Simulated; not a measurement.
## ³⁹K NMR of the central transition in KAlH₄

Cell: a computed structure from the Materials Project (it need not be an observed phase), ions relaxed with PBE at fixed cell.

Space group Pnma (No. 62); a = 8.7681, b = 5.7201, c = 7.2713 Å.

```
site  Wyckoff  site symmetry       x       y       z
   K       4c            .m.  0.8242  0.7500  0.8352
  Al       4c            .m.  0.5703  0.2500  0.8206
  H9       8d              1  0.9201  0.9799  0.1876
 H17       4c            .m.  0.7178  0.2500  0.9570
 H21       4c            .m.  0.0900  0.7500  0.4333
```

One atom of each set is listed.

The numbers come from a DFT calculation (r2SCAN, plane waves and PAW, scalar-relativistic, 500 eV cutoff, Γ-centred 3×5×4 k-points, Fermi–Dirac smearing 0.02 eV).

³⁹K has I = 3/2 and Q = 60.30 mb (Pyykkö 2018); at 14.1 T its Larmor frequency is ν₀ = 28.0 MHz. Only the quadrupole interaction is simulated: positions count from each site's isotropic chemical shift, and J coupling is left out, as are shift anisotropy and dipolar coupling, which fast spinning averages.

Simulated pattern of one K site (fast magic-angle spinning, Gaussian broadening 0.08 kHz):

offset (kHz), height and a bar:
```
   -2.452          0 
   -2.370          1 
   -2.288          7 ##
   -2.206          8 ##
   -2.124          9 ###
   -2.041          9 ###
   -1.959         16 #####
   -1.877         24 #######
   -1.795         26 ########
   -1.713         27 ########
   -1.630         29 #########
   -1.548         31 #########
   -1.466         35 ##########
   -1.384         40 ############
   -1.302         69 #####################
   -1.219        100 ##############################
   -1.137         77 #######################
   -1.055         71 #####################
   -0.973         71 #####################
   -0.891         81 ########################
   -0.809         89 ###########################
   -0.726         69 #####################
   -0.644         58 #################
   -0.562         51 ###############
   -0.480         47 ##############
   -0.398         43 #############
   -0.315         40 ############
   -0.233         38 ###########
   -0.151         36 ###########
   -0.069         25 #######
    0.013          3 #
    0.096          0
```

(1) Which |C_Q| and η does the pattern imply?

## Answers

(1) The pattern spans 2.29 kHz before broadening and its centre of gravity is at -0.989 kHz, which fixes P_Q; the places of the horns and steps fix η. That gives P_Q = 1.05 MHz, |C_Q| = 0.991 MHz and η = 0.62. The sign of C_Q can't be read from the pattern.

The run behind this (24 atoms in its input) needed 7.9 s of wall time on 4 threads of Intel Xeon 6975P-C (Granite Rapids), with a peak memory of 1.7 GiB. The command was `dft run input.yaml --threads 4 --pin off --max-ram 8192MiB --backend cpu --events-out ev --progress --plain --runs-dir out`. The host was shared, so the time is rough. The program was a development build.
